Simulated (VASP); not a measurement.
# KTaO₃, band structure: which settings are enough?

KTaO₃, Pm-3m (no. 221), 5 atoms in the cell. PBE; PAW potentials Ta_pv, K_sv, O (PBE set). VASP 6.6.1.

Wanted: band energies at the path's corners within 0.02 eV; smallest gap over path and mesh within 0.01 eV.

What the run is for: bands; Route: fixed density (ICHARG 11).

Caution: the series after EDIFF ran at its loose choice, so their scatter is partly unfinished convergence.

Band energies at the path's corners: the two highest filled and two next bands alone, counted from the valence top.

POSCAR:
```
KTaO3
1.0
    3.9883000000      0.0000000000      0.0000000000
    0.0000000000      3.9883000000      0.0000000000
    0.0000000000      0.0000000000      3.9883000000
Ta K O
1 1 3
Direct
    0.0000000000      0.0000000000      0.0000000000
    0.5000000000      0.5000000000      0.5000000000
    0.0000000000      0.0000000000      0.5000000000
    0.0000000000      0.5000000000      0.0000000000
    0.5000000000      0.0000000000      0.0000000000
```

The series start from Plane-wave cutoff (eV): 460; k-point mesh: 5 × 5 × 5; Electronic threshold (eV): 1e-6; Precision mode (PREC): Accurate; Bands in all (NBANDS): 34; Aspherical gradient terms in the spheres (LASPH): yes; Highest l that the mixer handles (LMAXMIX): 4. Each series keeps the choices made before it, and each single choice may use up half of a tolerance. Times cover all steps of a run.

## Plane-wave cutoff (eV)

| Plane-wave cutoff (eV) | Band energies at the path's corners, largest deviation (eV) | Smallest gap over path and mesh (eV) | Time (s) |
|---|---|---|---|
| 320 | 0.052 | 2.193 | 16 |
| 400 | 0.015 | 2.173 | 30 |
| 460 | 0.002 | 2.172 | 31 |
| 520 | 0.002 | 2.171 | 45 |
| 640 (reference) | 0.000 | 2.174 | 68 |

Chosen: 460, the loosest value from which every tighter one stays within half of the tolerance.

## k-point mesh

| k-point mesh | Band energies at the path's corners, largest deviation (eV) | Smallest gap over path and mesh (eV) | Time (s) |
|---|---|---|---|
| 2 × 2 × 2 | 0.364 | 1.823 | 32 |
| 3 × 3 × 3 | 0.077 | 2.102 | 28 |
| 4 × 4 × 4 | 0.018 | 2.158 | 33 |
| 5 × 5 × 5 | 0.004 | 2.172 | 31 |
| 6 × 6 × 6 | 0.001 | 2.175 | 42 |
| 7 × 7 × 7 (reference) | 0.000 | 2.176 | 40 |

Chosen: 5 × 5 × 5.

## Electronic threshold (eV)

| Electronic threshold (eV) | Band energies at the path's corners, largest deviation (eV) | Smallest gap over path and mesh (eV) | Time (s) |
|---|---|---|---|
| 0.001 | 0.002 | 2.173 | 15 |
| 0.0001 | 0.000 | 2.172 | 16 |
| 1e-5 | 0.000 | 2.172 | 17 |
| 1e-6 | 0.000 | 2.172 | 20 |
| 1e-7 (reference) | 0.000 | 2.172 | 19 |

Chosen: 0.001.

## Precision mode (PREC)

| Precision mode (PREC) | Band energies at the path's corners, largest deviation (eV) | Smallest gap over path and mesh (eV) | Time (s) |
|---|---|---|---|
| SingleN | 0.001 | 2.174 | 9.7 |
| Normal | 0.000 | 2.173 | 10 |
| Accurate (reference) | 0.000 | 2.173 | 15 |

Chosen: SingleN.

## Bands in all (NBANDS)

| Bands in all (NBANDS) | Band energies at the path's corners, largest deviation (eV) | Smallest gap over path and mesh (eV) | Time (s) |
|---|---|---|---|
| 21 | 0.006 | 2.171 | 6.9 |
| 22 | 0.004 | 2.173 | 7.1 |
| 23 | 0.006 | 2.171 | 7.5 |
| 25 | 0.003 | 2.174 | 8.0 |
| 34 | 0.003 | 2.174 | 9.7 |
| 44 (reference) | 0.000 | 2.174 | 12 |

Chosen: 21.

## Aspherical gradient terms in the spheres (LASPH)

| Aspherical gradient terms in the spheres (LASPH) | Band energies at the path's corners, largest deviation (eV) | Smallest gap over path and mesh (eV) | Time (s) |
|---|---|---|---|
| yes | 0.000 | 2.171 | 6.9 |
| no | 0.002 | 2.169 | 5.6 |

Chosen: yes; no other choice that stays within half of the tolerance saves 30 % of the time.

## Highest l that the mixer handles (LMAXMIX)

| Highest l that the mixer handles (LMAXMIX) | Band energies at the path's corners, largest deviation (eV) | Smallest gap over path and mesh (eV) | Time (s) |
|---|---|---|---|
| 4 | 0.000 | 2.171 | 6.9 |
| 2 | 0.002 | 2.173 | 6.9 |
| 6 | 0.000 | 2.171 | 7.2 |

Chosen: 4.

## All choices together

| Input | Band energies at the path's corners, largest deviation (eV) | Smallest gap over path and mesh (eV) | Time (s) |
|---|---|---|---|
| the program's defaults (naive) | 0.019 | 2.158 | 15 |
| chosen settings | 0.007 | 2.171 | 6.9 |
| reference settings throughout | 0.000 | 2.178 | 157 |

The tolerance is met.

## The input

INCAR.step1:
```
ALGO = Normal
EDIFF = 0.001
EFERMI = MIDGAP
ENCUT = 460
GGA = PE
GGA_COMPAT = False
ISMEAR = 0
LASPH = True
LCHARG = True
LMAXMIX = 4
LREAL = False
LWAVE = False
NBANDS = 21
NELM = 120
PREC = SingleN
SIGMA = 0.03
```

INCAR.step2, as INCAR.step1 but for:
```
- LCHARG = True
+ ICHARG = 11
+ LCHARG = False
```

KPOINTS.step1:
```
Automatic mesh
0
Gamma
  5 5 5
  0 0 0
```

KPOINTS.step2:
```
path GXMGRX,MR
5
line-mode
reciprocal
 0.0000000000  0.0000000000  0.0000000000  G
 0.0000000000  0.5000000000  0.0000000000  X

 0.0000000000  0.5000000000  0.0000000000  X
 0.5000000000  0.5000000000  0.0000000000  M

 0.5000000000  0.5000000000  0.0000000000  M
 0.0000000000  0.0000000000  0.0000000000  G

 0.0000000000  0.0000000000  0.0000000000  G
 0.5000000000  0.5000000000  0.5000000000  R

 0.5000000000  0.5000000000  0.5000000000  R
 0.0000000000  0.5000000000  0.0000000000  X

 0.5000000000  0.5000000000  0.0000000000  M
 0.5000000000  0.5000000000  0.5000000000  R
```

Commands (each step's output is kept before the next begins):
```
cat potpaw_PBE.64/Ta_pv/POTCAR potpaw_PBE.64/K_sv/POTCAR potpaw_PBE.64/O/POTCAR > POTCAR
cp INCAR.step1 INCAR
cp KPOINTS.step1 KPOINTS
mpirun -np 1 vasp_std > vasp.out
cp INCAR.step2 INCAR
cp KPOINTS.step2 KPOINTS
mpirun -np 1 vasp_std > vasp.out
```

Limits: PBE gaps are mostly well below measured ones; spin-orbit coupling is off, though it shifts bands of the heavy elements by a tenth of an eV or more; 5 points a segment give these numbers, but are too few to draw the bands.

The chosen input took VASP 6.6.1 6.9 s on 1 core (Intel Xeon 6975P-C (Granite Rapids)), a shared host.

## An input that fails: one k point for a small cell

The electronic loop stops at its limit of 90 steps.

k mesh: 5 × 5 × 5 becomes 1 × 1 × 1.

Changes against the starting input:
```
- NELM = 120
+ NELM = 90
```
